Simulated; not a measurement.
input.yaml

```yaml
crystal:
  lattice:
    - [3.3432199208, 0.0, 0.0]
    - [-1.6716099604, 2.8953133818, 0.0]
    - [0.0, 0.0, 11.5391691909]
  atoms:
    - { symbol: Sb, position: [1.0, 1.0, 0.0] }
    - { symbol: Sb, position: [1.0, 1.0, 0.5] }
    - { symbol: Sb, position: [0.3333333333, 0.6666666667, 0.25] }
    - { symbol: Sb, position: [0.6666666667, 0.3333333333, 0.75] }
hamiltonian:
  xc: blyp
  pseudopotentials:
    kind: paw
    paw:
      Sb: "pseudopotentials/Sb.paw"
basis:
  ecutwfc: 420
  fft_grid_basis: typed
kpoints:
  mp_grid: { grid: [12, 12, 3], shift: [0, 0, 0] }
magnetization:
  spin_polarized: false
scf:
  occupations: { method: fermi_dirac, width: 0.1 }
  lower_state_search: "off"
output:
  stress: true
```

Output

```
Engine: dft, aarch64-unknown-linux-gnu
Pseudopotentials: kind: paw
Pseudopotential: Sb, paw, valence charge 15, recommended cutoff 420 eV (normal) 
Functional definition: BLYP
  parameter beta = 0.0042
  parameter a = 0.04918
  parameter b = 0.132
  parameter c = 0.2533
  parameter d = 0.349
  exchange = b88_x(beta = beta)
  correlation = lyp_c(a = a, b = b, c = c, d = d)
Crystal: 4 atoms, lattice volume = 111.695 Å³
Basis set: ecut = 420 eV, 2223 PW (Γ), exchange–correlation on 48×48×160 points (8 copies of the dense FFT grid, shifted against one another)
Bands: 35, of which v1, the nominal top of the filled ones, is band 30 counted from 1 (29 counted from 0)
Symmetry: 24 space group operations
Space group: P63/mmc (ITA 194), of the structure as read, at distance tolerance 4.8e-5 Å
k-points: 38 of 432
Non-local potential: Sb, projectors of the file, l = 0: 2, l = 1: 2, l = 2: 2, l = 3: 2
PAW form: soft (Blöchl's): semilocal exchange-correlation on the pseudo side does not see the compensation charge
PAW frozen core: Sb, regenerated for the run's functional, and the local potential with it (the file was generated under x = pbe(κ = 0.804, μ = 0.2195149727645171), c = pbe(β = 0.06672455060314922))
PAW one-centre angular grid: Sb, 590 points (default); XC on 64 Gauss nodes
Initial density: superposition of atomic densities (neutral atoms: chi_scale 0, normalization atom), corrected by the library's trained network
Initial wavefunctions: pseudopotential atomic-orbital guess
Functional: x = b88, c = lyp
SCF iter   1: F=—  HF=-26003.016776 eV  |F-HF|=—  |Δ(HF+E_count)|=         —  Δρ=6.88e-3  dr2=4.92e-2  ethr=1.77e-3  ⟨swp⟩=11.3  Hψ=13239  notcnv=0  defer=5
automatic band count: the SCF goes on with 40 bands, as 35 were too few: the levels above may hold too much charge
SCF iter   2: F=—  HF=-26003.006681 eV  |F-HF|=—  |Δ(HF+E_count)|=   1.01e-2  Δρ=4.80e-3  dr2=2.25e-2  ethr=8.20e-5  ⟨swp⟩=1.2  Hψ=1852  notcnv=0  defer=2
SCF iter   3: F=—  HF=-26003.002780 eV  |F-HF|=—  |Δ(HF+E_count)|=   3.90e-3  Δρ=1.74e-3  dr2=2.48e-3  ethr=3.76e-5  ⟨swp⟩=2.0  Hψ=2602  notcnv=0  defer=2
SCF iter   4: F=—  HF=-26003.001916 eV  |F-HF|=—  |Δ(HF+E_count)|=   8.64e-4  Δρ=1.11e-3  dr2=9.01e-4  ethr=4.14e-6  ⟨swp⟩=2.0  Hψ=2609  notcnv=0  defer=2
SCF iter   5: F=—  HF=-26003.002011 eV  |F-HF|=—  |Δ(HF+E_count)|=   9.45e-5  Δρ=7.95e-4  dr2=3.76e-4  ethr=1.50e-6  ⟨swp⟩=2.0  Hψ=2610  notcnv=0  defer=2
SCF iter   6: F=—  HF=-26003.001799 eV  |F-HF|=—  |Δ(HF+E_count)|=   2.12e-4  Δρ=3.54e-4  dr2=7.98e-5  ethr=6.26e-7  ⟨swp⟩=2.1  Hψ=2271  notcnv=0  defer=2
SCF iter   7: F=—  HF=-26003.001741 eV  |F-HF|=—  |Δ(HF+E_count)|=   5.81e-5  Δρ=9.85e-5  dr2=5.43e-6  ethr=1.33e-7  ⟨swp⟩=2.0  Hψ=2585  notcnv=0  defer=2
SCF iter   8: F=-26003.001737 eV  HF=-26003.001737 eV  |F-HF|=4.19e-8  |Δ(HF+E_count)|=   3.56e-6  Δρ=7.93e-6  dr2=3.78e-8  ethr=1.67e-10  ⟨swp⟩=4.0  Hψ=6821  notcnv=0
SCF 1 converged in 8 iterations: F = -26003.001737 eV  dr2 = 3.78e-8
SCF converged after 8 iterations
Free energy (F): -26003.001737 eV
Harris-Foulkes:  -26003.001737 eV  (|F-HF|=4.19e-8)
Internal energy: -26002.918950 eV  (E = F + TS)
E sigma→0 (E₀):  -26002.960344 eV
Entropy (-TS):   -0.082787 eV (-20.697 meV/atom)
Fermi energy:    11.547593 eV
--- Per-component energies (eV) ---
  E_band       = -582.110966
  E_kinetic    = 831.181921
  E_local      = -5854.536236  (includes V_loc(G=0)·N_el)
  E_nonlocal   = 1431.522692
  E_hartree    = 2670.463792
  E_xc         = -547.086232
  E_vxc        = -375.154048  (∫ρ·V_xc dr)
  E_paw        = -18368.058933  (= ΣΔE_a)
  E_vpaw       = -1956.069152  (= ΣTr[D̂ρ^β])
  E_aug_tail   = -0.000007  (compensation charges beyond the density's cutoff)
  E_ewald      = -6166.120681
  E_core_change = -0.285267  (= ΣΔE_core)
  E_smearing   = -0.082787  (= −TS)
  E_closure    = -0.000000  (closes the sum)
  Σ components = -26003.001737   (vs F -26003.001737, Δ=0.00e0)
--- Stress (GPa, compression-positive) ---
        4.908906       0.000000       0.000000
        0.000000       4.908906       0.000000
        0.000000       0.000000       3.821689
  P = ⅓ Tr σ = 4.5465 GPa (45.465 kbar)
```

Cost: the BLYP equation of state behind this (4 atoms in its input) took 4.5 s on 2 threads of Arm Neoverse V2. The host was shared, so the time is rough. The program was a development build.
